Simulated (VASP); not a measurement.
# CdO (Pm-3m) in VASP: notebook

One crystal, CdO, is run at these levels: PBE; tasks: relaxation of cell and atoms.

Program: VASP 6.6.1. These are calculated values, not measurements. Logs are shortened: lines on timing, memory, paths and dates and some standing lists are left out, and cuts for length are marked.

## Step 1: The crystal as given

The structure is cubic, space group Pm-3m (No. 221). The conventional cell has a = 2.837 Å, b = 2.837 Å, c = 2.837 Å, α = 90.00°, β = 90.00°, γ = 90.00°. Cd (site symmetry m-3m) is surrounded by 8 O at 2.46 Å. O (site symmetry m-3m) has 8 Cd at 2.46 Å as nearest neighbours.

The cell was built by a generator and needn't be a form met in nature.

## Step 2: Relaxation of cell and atoms, PBE, target pressure 75 GPa, at which the enthalpy is minimised

The input, INCAR:

```
SYSTEM = CdO
ALGO = Fast
EDIFF = 1E-7
EDIFFG = -0.002
ENCUT = 520
GGA = PE
IBRION = 2
ISIF = 3
ISMEAR = 0
LASPH = .True.
LCHARG = .False.
LREAL = .False.
LWAVE = .False.
NELM = 80
NSW = 80
PREC = Accurate
PSTRESS = 750.0
SIGMA = 0.1
```

The input, KPOINTS:

```
k-points
0
Gamma
  10 10 10
  0 0 0
```

The input, POSCAR:

```
CdO
1.0
    2.8366973700      0.0000000000      0.0000000000
    0.0000000000      2.8366973700      0.0000000000
    0.0000000000      0.0000000000      2.8366973700
Cd O
1 1
Direct
    0.0000000000      0.0000000000      0.0000000000
    0.5000000000      0.5000000000      0.5000000000
```

Potentials or basis: VASP PAW PBE potentials, release 64 (Cd, O).

Command:

```
$ cat potpaw_PBE.64/Cd/POTCAR potpaw_PBE.64/O/POTCAR > POTCAR
$ mpirun -np 1 vasp_std > vasp.out
```

OUTCAR:

```text
SYSTEM = CdO
   EDIFF = 1E-7
   EDIFFG = -0.002
   ENCUT = 520
   GGA = PE
   IBRION = 2
   ISIF = 3
   ISMEAR = 0
   LASPH = .True.
   LREAL = .False.
   NELM = 80
   NSW = 80
   PREC = Accurate
   PSTRESS = 750.0

 ion  position               nearest neighbor table
   1  0.000  0.000  0.000-   2 2.46   2 2.46   2 2.46   2 2.46   2 2.46   2 2.46   2 2.46   2 2.46

   2  0.500  0.500  0.500-   1 2.46   1 2.46   1 2.46   1 2.46   1 2.46   1 2.46   1 2.46   1 2.46

  LATTYP: Found a simple cubic cell.
 ALAT       =     2.8366973700

  Lattice vectors:

 A1 = (   2.8366973700,   0.0000000000,   0.0000000000)
 A2 = (   0.0000000000,   2.8366973700,   0.0000000000)
 A3 = (   0.0000000000,   0.0000000000,   2.8366973700)

Analysis of symmetry for initial positions (statically):
=====================================================================
 Subroutine PRICEL returns:
 Original cell was already a primitive cell.

 Routine SETGRP: Setting up the symmetry group for a
 simple cubic supercell.

 Subroutine GETGRP returns: Found 48 space group operations
 (whereof 48 operations were pure point group operations)
 out of a pool of 48 trial point group operations.

The static configuration has the point symmetry O_h .

Analysis of symmetry for dynamics (positions and initial velocities):
=====================================================================
 Subroutine PRICEL returns:
 Original cell was already a primitive cell.

 Routine SETGRP: Setting up the symmetry group for a
 simple cubic supercell.

 Subroutine GETGRP returns: Found 48 space group operations
 (whereof 48 operations were pure point group operations)
 out of a pool of 48 trial point group operations.

The dynamic configuration has the point symmetry O_h .

 Subroutine INISYM returns: Found 48 space group operations
 (whereof 48 operations are pure point group operations),
 and found     1 'primitive' translations

----------------------------------------------------------------------------------------

                                     Primitive cell

  volume of cell :      22.8265

  direct lattice vectors                    reciprocal lattice vectors
     2.836697370  0.000000000  0.000000000     0.352522624  0.000000000  0.000000000
     0.000000000  2.836697370  0.000000000     0.000000000  0.352522624  0.000000000
     0.000000000  0.000000000  2.836697370     0.000000000  0.000000000  0.352522624

  length of vectors
     2.836697370  2.836697370  2.836697370     0.352522624  0.352522624  0.352522624
[... 64 lines left out ...]
   number of dos      NEDOS =    301   number of ions     NIONS =      2
   total plane-waves  NPLWV =  13824
   dimension x,y,z NGX =    24 NGY =   24 NGZ =   24
   dimension x,y,z NGXF=    48 NGYF=   48 NGZF=   48
   ions per type =               1   1
   NGX,Y,Z   is equivalent  to a cutoff of  14.07, 14.07, 14.07 a.u.
   NGXF,Y,Z  is equivalent  to a cutoff of  28.13, 28.13, 28.13 a.u.
 SYSTEM =  CdO
   PREC   = accura    normal or accurate (medium, high low for compatibility)
   ISTART =      0    job   : 0-new  1-cont  2-samecut
   ICHARG =      2    charge: 1-file 2-atom 10-const
   ISPIN  =      1    spin polarized calculation?
   LNONCOLLINEAR =      F non collinear calculations
   LSORBIT =      F    spin-orbit coupling
   LASPH  =      T    aspherical Exc in radial PAW
   ENCUT  =  520.0 eV  38.22 Ry    6.18 a.u.   5.27  5.27  5.27*2*pi/ulx,y,z
   NELM   =     80;   NELMIN=  2; NELMDL= -5     # of ELM steps
   EDIFF  = 0.1E-06   stopping-criterion for ELM
   LREAL  =      F    real-space projection
   EDIFFG = -.2E-02   stopping-criterion for IOM
   NSW    =     80    number of steps for IOM
   IBRION =      2    ionic relax: 0-MD 1-quasi-New 2-CG
   NFREE  =      1    steps in history (QN), initial steepest desc. (CG)
   ISIF   =      3    stress and relaxation
   ISYM   =      2    0-nonsym 1-usesym 2-fastsym
   POTIM  = 0.5000    time-step for ionic-motion
   TEBEG  =    0.0;   TEEND  =   0.0 temperature during run
   PSTRESS=  750.0 pullay stress
   NELECT =      18.0000    total number of electrons
   NUPDOWN=      -1.0000    fix difference up-down
   EMIN   =  10.00;   EMAX   =-10.00  energy-range for DOS
   EFERMI =   0.00;   METHOD = LEGACY
   ISMEAR =     0;   SIGMA  =   0.10  broadening in eV -4-tet -1-fermi 0-gaus
   EFERMI_NEDOS =   21; number of points for ismear=-14 and -15
   IALGO  =     68    algorithm
   IMIX   =      4    mixing-type and parameters
     AMIX     =   0.40;   BMIX     =  1.00
     AMIX_MAG =   1.60;   BMIX_MAG =  1.00
  volume/ion in A,a.u.               =      11.41        77.02
  Fermi-wavevector in a.u.,A,eV,Ry     =   1.512467  2.858149 31.124107  2.287557
  Thomas-Fermi vector in A             =   2.622388
   LORBIT       =      0    0 simple, 1 ext, 2 COOP (PROOUT), +10 PAW based schemes
   GGA     = PE    functional components
   LHFCALC =     F    Hartree Fock is set to
   AEXX    =    0.0000 exact exchange contribution
   IVDW    =     0    specifies the selected vdW correction
   LEPSILON=     F    determine dielectric tensor
   LRPA    =     F    only Hartree local field effects (RPA)
 conjugate gradient relaxation of ions
 non-spin polarized calculation
 RMM-DIIS sequential band-by-band and
 Gauss-broadening in eV      SIGMA  =   0.10
  energy-cutoff  :      520.00
  volume of cell :       22.83
 maximum number of plane-waves:       626
 NGX is ok and might be reduce to    24
   NGX = 11   NGY = 11   NGZ = 11

--------------------------------------- Ionic step        1  -------------------------------------------

 number of electron      18.0000012 magnetization

 Free energy of the ion-electron system (eV)
  ---------------------------------------------------
  ext. energy  EPLUGINS =         0.00000000
  ---------------------------------------------------
  free energy    TOTEN  =        -6.80294513 eV

  energy without entropy =       -6.80189099  energy(sigma->0) =       -6.80241806

 E-fermi :   3.3395     XC(G=0): -12.5860

 val. band max:        3.2942114253   @ k =   0.5000   0.0000   0.0000
 cond. band min:       3.3626899860   @ k =   0.1000   0.0000   0.0000
 fundamental gap:      0.0684785607
 Fermi energy:         3.3395372722
[... 886 lines left out ...]
  energy  without entropy=       -6.0485473518  energy(sigma->0) =       -6.04867754

  enthalpy is  TOTEN    =         3.1359947686 eV   P V=        9.1848024870

[... ionic steps 4 to 13 ...]

--------------------------------------- Ionic step       14  -------------------------------------------

 number of electron      18.0000007 magnetization

------------------------ aborting loop because EDIFF is reached ----------------------------------------
[... 71 lines left out ...]
--------------------------------------- Ionic step       16  -------------------------------------------

 number of electron      18.0000008 magnetization

 Free energy of the ion-electron system (eV)
  ---------------------------------------------------
  ext. energy  EPLUGINS =         0.00000000
  ---------------------------------------------------
  free energy    TOTEN  =        -5.81111001 eV

  energy without entropy =       -5.81085466  energy(sigma->0) =       -5.81098234

 E-fermi :   5.3566     XC(G=0): -13.6859

 val. band max:        5.2784553943   @ k =   0.5000   0.0000   0.0000
 cond. band min:       5.9191848518   @ k =   0.1000   0.0000   0.0000
 fundamental gap:      0.6407294575
 Fermi energy:         5.3566345781
[... 417 lines left out ...]
  energy  without entropy=       -5.8108546620  energy(sigma->0) =       -5.81098234

  enthalpy is  TOTEN    =         3.1147343111 eV   P V=        8.9258443230

 reached required accuracy - stopping structural energy minimisation
```

CONTCAR:

```text
CdO
   1.00000000000000
     2.6715678532400999   -0.0000000000000000    0.0000000000000000
     0.0000000000000000    2.6715678532400999    0.0000000000000000
     0.0000000000000000    0.0000000000000000    2.6715678532400999
  Cd              O
     1     1
Direct
     0.0000000000000000    0.0000000000000000    0.0000000000000000
     0.5000000000000000    0.5000000000000000    0.5000000000000000

  0.00000000E+00  0.00000000E+00  0.00000000E+00
  0.00000000E+00  0.00000000E+00  0.00000000E+00
```

It took 60 s on 1 thread of Intel Xeon Platinum 8488C (Sapphire Rapids), shared host; peak memory 0.16 GiB.

What came out:

```
Free energy                                            : -5.8111 eV
Relaxed volume                                         : 9.53 Å³/atom
Relaxed cell                                           : a = 2.672 Å, b = 2.672 Å, c = 2.672 Å, α = 90.00°, β = 90.00°, γ = 90.00°
Space group after relaxing (to 0.05 Å)                 : Pm-3m (No. 221)
Energy change on relaxing (the enthalpy is what falls) : +495.9 meV/atom
Ionic steps                                            : 16
Pressure after relaxing                                : 75.0 GPa
Band gap on the k mesh                                 : none (metal or under the smearing width)
```

The path:
```tsv
step	energy change (eV)	largest force (eV/Å)	pressure (GPa)	volume (Å³)
1	0.0000	0.0000	18.20	22.83
2	12.5963	0.0000	632.16	11.90
3	0.7541	0.0000	62.94	19.62
4	0.8822	0.0000	69.49	19.31
5	0.9934	0.0000	75.08	19.06
6	0.9606	0.0000	73.43	19.14
7	0.9629	0.0000	73.56	19.13
8	0.9700	0.0000	73.91	19.11
9	0.9701	0.0000	73.92	19.11
10	0.9705	0.0000	73.95	19.11
11	0.9713	0.0000	73.99	19.11
12	0.9728	0.0000	74.06	19.11
13	0.9759	0.0000	74.21	19.10
14	0.9820	0.0000	74.51	19.09
15	0.9944	0.0000	75.12	19.06
16	0.9918	0.0000	75.01	19.07
```

Final structure:
```
Cd O
1.0
     2.67157    0.00000    0.00000
     0.00000    2.67157    0.00000
     0.00000    0.00000    2.67157
Cd O
1 1
Cartesian
  0.0000 0.0000 0.0000
  1.3358 1.3358 1.3358
```

Caveat: the cell is relaxed towards a set pressure, so the enthalpy falls and the energy may rise; the volume moved by over 15 % at a fixed basis, so the end points are rough.

## Step 3: Relaxation of cell and atoms, PBE, target pressure 75 GPa, at which the enthalpy is minimised

This run uses another cell than the first one, of 9.53 Å³/atom, 0.835 times its volume.

INCAR is that of step 2.

KPOINTS is that of step 2.

The input, POSCAR:

```
CdO                                     
1.0
    2.6715678532     -0.0000000000      0.0000000000
    0.0000000000      2.6715678532      0.0000000000
    0.0000000000      0.0000000000      2.6715678532
  Cd              O             
     1     1
Direct
     0.0000000000000000    0.0000000000000000    0.0000000000000000
     0.5000000000000000    0.5000000000000000    0.5000000000000000
```

Potentials or basis: VASP PAW PBE potentials, release 64 (Cd, O).

Command:

```
$ cat potpaw_PBE.64/Cd/POTCAR potpaw_PBE.64/O/POTCAR > POTCAR
$ mpirun -np 1 vasp_std > vasp.out
```

OUTCAR:

```text
SYSTEM = CdO
   EDIFF = 1E-7
   EDIFFG = -0.002
   ENCUT = 520
   GGA = PE
   IBRION = 2
   ISIF = 3
   ISMEAR = 0
   LASPH = .True.
   LREAL = .False.
   NELM = 80
   NSW = 80
   PREC = Accurate
   PSTRESS = 750.0

 ion  position               nearest neighbor table
   1  0.000  0.000  0.000-   2 2.31   2 2.31   2 2.31   2 2.31   2 2.31   2 2.31   2 2.31   2 2.31

   2  0.500  0.500  0.500-   1 2.31   1 2.31   1 2.31   1 2.31   1 2.31   1 2.31   1 2.31   1 2.31

  LATTYP: Found a simple cubic cell.
 ALAT       =     2.6715678532

  Lattice vectors:

 A1 = (   2.6715678532,   0.0000000000,   0.0000000000)
 A2 = (   0.0000000000,   2.6715678532,   0.0000000000)
 A3 = (   0.0000000000,   0.0000000000,   2.6715678532)

Analysis of symmetry for initial positions (statically):
=====================================================================
 Subroutine PRICEL returns:
 Original cell was already a primitive cell.

 Routine SETGRP: Setting up the symmetry group for a
 simple cubic supercell.

 Subroutine GETGRP returns: Found 48 space group operations
 (whereof 48 operations were pure point group operations)
 out of a pool of 48 trial point group operations.

The static configuration has the point symmetry O_h .

Analysis of symmetry for dynamics (positions and initial velocities):
=====================================================================
 Subroutine PRICEL returns:
 Original cell was already a primitive cell.

 Routine SETGRP: Setting up the symmetry group for a
 simple cubic supercell.

 Subroutine GETGRP returns: Found 48 space group operations
 (whereof 48 operations were pure point group operations)
 out of a pool of 48 trial point group operations.

The dynamic configuration has the point symmetry O_h .

 Subroutine INISYM returns: Found 48 space group operations
 (whereof 48 operations are pure point group operations),
 and found     1 'primitive' translations

----------------------------------------------------------------------------------------

                                     Primitive cell

[... 136 lines left out ...]
  ---------------------------------------------------
  ext. energy  EPLUGINS =         0.00000000
  ---------------------------------------------------
  free energy    TOTEN  =        -5.80418047 eV

  energy without entropy =       -5.80392515  energy(sigma->0) =       -5.80405281

------------------------ aborting loop because EDIFF is reached ----------------------------------------

  FORCE on cell =-STRESS in cart. coord.  units (eV):
  Direction    XX          YY          ZZ          XY          YZ          ZX
  --------------------------------------------------------------------------------------
  -------------------------------------------------------------------------------------
  Total        8.9648509      8.9648509      8.9648509      0.0000000     -0.0000000     -0.0000000
  in kB      753.2775542    753.2775542    753.2775542      0.0000000     -0.0000000     -0.0000000
  external PRESSURE =       3.2775542 kB  Pullay stress =     750.0000000 kB
[... 63 lines left out ...]
--------------------------------------- Ionic step        3  -------------------------------------------

 number of electron      17.9999990 magnetization

 Free energy of the ion-electron system (eV)
  ---------------------------------------------------
  ext. energy  EPLUGINS =         0.00000000
  ---------------------------------------------------
  free energy    TOTEN  =        -5.81035795 eV

  energy without entropy =       -5.81010251  energy(sigma->0) =       -5.81023023

 E-fermi :   5.3506     XC(G=0): -13.6817

 val. band max:        5.2724027847   @ k =   0.5000   0.0000   0.0000
 cond. band min:       5.9090942425   @ k =   0.1000   0.0000   0.0000
 fundamental gap:      0.6366914578
 Fermi energy:         5.3506121243

 k-point     1 :       0.0000    0.0000    0.0000
  band No.  band energies     occupation
      1     -14.1522      2.00000
      2      -4.1713      2.00000
      3      -4.1713      2.00000
      4      -1.4372      2.00000
      5      -1.4372      2.00000
      6      -1.4372      2.00000
      7       3.4191      2.00000
      8       3.4191      2.00000
      9       3.4191      2.00000
     10       4.8435      2.00000
     11      21.1394      0.00000
     12      21.1394      0.00000
     13      24.8689      0.00000
[... 354 lines left out ...]
  band No.  band energies     occupation
      1     -13.1431      2.00000
      2      -3.8233      2.00000
      3      -3.7953      2.00000
      4      -2.5533      2.00000
      5      -2.3055      2.00000
      6      -1.5957      2.00000
      7       0.6303      2.00000
      8       3.6562      2.00000
      9       4.5211      2.00000
     10       9.5826      0.00000
     11      16.4349      0.00000
     12      20.3266      0.00000
     13      22.6941      0.00000

 [... further k-points ...]

------------------------ aborting loop because EDIFF is reached ----------------------------------------

  FORCE on cell =-STRESS in cart. coord.  units (eV):
  Direction    XX          YY          ZZ          XY          YZ          ZX
  --------------------------------------------------------------------------------------
  -------------------------------------------------------------------------------------
  Total        8.9304859      8.9304859      8.9304859      0.0000000     -0.0000000      0.0000000
  in kB      749.8720214    749.8720214    749.8720214      0.0000000     -0.0000000      0.0000000
  external PRESSURE =      -0.1279786 kB  Pullay stress =     750.0000000 kB
[... 21 lines left out ...]
  energy  without entropy=       -5.8101025121  energy(sigma->0) =       -5.81023023

  enthalpy is  TOTEN    =         3.1216520601 eV   P V=        8.9320100144

 reached required accuracy - stopping structural energy minimisation
```

OSZICAR:

```text
N       E                     dE             d eps       ncg     rms          rms(c)
DAV:   1     0.117734169856E+03    0.11773E+03   -0.11238E+04  1584   0.151E+03
DAV:   2    -0.455263274756E+01   -0.12229E+03   -0.11365E+03  1576   0.344E+02
DAV:   3    -0.784466657071E+01   -0.32920E+01   -0.32851E+01  1641   0.632E+01
[... 22 lines left out ...]
DAV:   1    -0.581102492945E+01    0.18264E-01   -0.14567E-02  1551   0.192E+00    0.175E-01
RMM:   2    -0.581042771253E+01    0.59722E-03   -0.11104E-03  1456   0.449E-01    0.969E-02
RMM:   3    -0.581036173998E+01    0.65973E-04   -0.17895E-04  1456   0.154E-01    0.607E-02
RMM:   4    -0.581035796525E+01    0.37747E-05   -0.12698E-05  1456   0.351E-02    0.142E-02
RMM:   5    -0.581035795432E+01    0.10932E-07   -0.44595E-07  1189   0.825E-03
   3 F= 0.31216521E+01 E0= 0.31217798E+01  d E =-.117936E-04
```

CONTCAR:

```text
CdO
   1.00000000000000
     2.6721828565575643    0.0000000000000000   -0.0000000000000000
     0.0000000000000000    2.6721828565575643   -0.0000000000000000
     0.0000000000000000   -0.0000000000000000    2.6721828565575643
  Cd              O
     1     1
Direct
     0.0000000000000000    0.0000000000000000    0.0000000000000000
     0.5000000000000000    0.5000000000000000    0.5000000000000000

  0.00000000E+00  0.00000000E+00  0.00000000E+00
  0.00000000E+00  0.00000000E+00  0.00000000E+00
```

Wall time 13 s (1 thread of Intel Xeon Platinum 8488C (Sapphire Rapids), shared host); peak memory 0.13 GiB.

What came out:

* Free energy: -5.8104 eV
* Relaxed volume: 9.54 Å³/atom
* Relaxed cell: a = 2.672 Å, b = 2.672 Å, c = 2.672 Å, α = 90.00°, β = 90.00°, γ = 90.00°
* Space group after relaxing (to 0.05 Å): Pm-3m (No. 221)
* Energy change on relaxing (the enthalpy is what falls): -3.1 meV/atom
* Ionic steps: 3
* Pressure after relaxing: 75.0 GPa
* Band gap on the k mesh: none (metal or under the smearing width)

The path:
| step | energy change (eV) | largest force (eV/Å) | pressure (GPa) | volume (Å³) |
| --- | --- | --- | --- | --- |
| 1 | 0.0000 | 0.0000 | 75.33 | 19.07 |
| 2 | -0.0251 | 0.0000 | 74.05 | 19.12 |
| 3 | -0.0062 | 0.0000 | 74.99 | 19.08 |

Final structure:
```xyz
2
Lattice="2.6722 0.0000 0.0000 0.0000 2.6722 0.0000 0.0000 0.0000 2.6722" Properties=species:S:1:pos:R:3 pbc="T T T"
Cd    0.0000    0.0000    0.0000
O     1.3361    1.3361    1.3361
```

Caveat: the cell is relaxed towards a set pressure, so the enthalpy falls and the energy may rise.
